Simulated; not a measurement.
Relaxing ZrOs

Level of theory: DFT PBE, scalar-relativistic, plane waves, PAW. Cutoff 420 eV, Γ-centred k mesh, Gaussian smearing, no spin polarisation in the final step.

The start puts ZrOs on the NaTl (B32) structure type (Fd-3m, No. 227), with Zr in place of Na, Os in place of Tl, at a guessed volume.

```xyz
4
Lattice="0.0000 3.3037 3.3037 3.3037 0.0000 3.3037 3.3037 3.3037 0.0000" Properties=species:S:1:pos:R:3 pbc="T T T"
Zr    3.3037    3.3037    3.3037
Zr    4.9555    4.9555    4.9555
Os    0.0000    0.0000    0.0000
Os    1.6518    1.6518    1.6518
```

Cell and atoms relax at zero pressure; the relaxation can't lower the symmetry of the start. After a coarse first stage the cell is made exact in the group found at 0.06 Å.

Energies over the elements count from the elements' standard structures at the same level, with no empirical corrections.

What does it relax into?

It keeps Fd-3m (No. 227). The result has the NaTl (B32) structure. Conventional cell: a = 6.508 Å. Zr is coordinated by 4 Os at 2.82 Å, 4 Zr at 2.82 Å and 6 Os at 3.25 Å; Os is coordinated by 4 Os at 2.82 Å, 4 Zr at 2.82 Å and 6 Zr at 3.25 Å.

Space group Fd-3m:1 (No. 227). a = 6.508 Å, b = 6.508 Å, c = 6.508 Å, α = 90.00°, β = 90.00°, γ = 90.00°
```tsv
atom	site	symmetry	x	y	z
Zr	8a	-43m	0.5000	0.0000	0.5000
Os	8b	-43m	0.0000	0.0000	0.5000
```

What are its volume, energy, density and gap?

The volume per atom is 17.23 Å³, the density is 13.56 g/cm³ and the energy over the elements is -0.09 eV/atom. The gap on the 12×12×12 mesh is 0 eV (a metal).

The final run used a 12×12×12 mesh on its 4-atom cell and 0.10 eV smearing. For metals, differences of a few meV/atom aren't resolved. Spin–orbit coupling is left out. A structure relaxed within its symmetry needn't be a true minimum.

Cost: 3 runs of about 1.5 core-minutes in all, on Arm Neoverse N1 (shared hosts).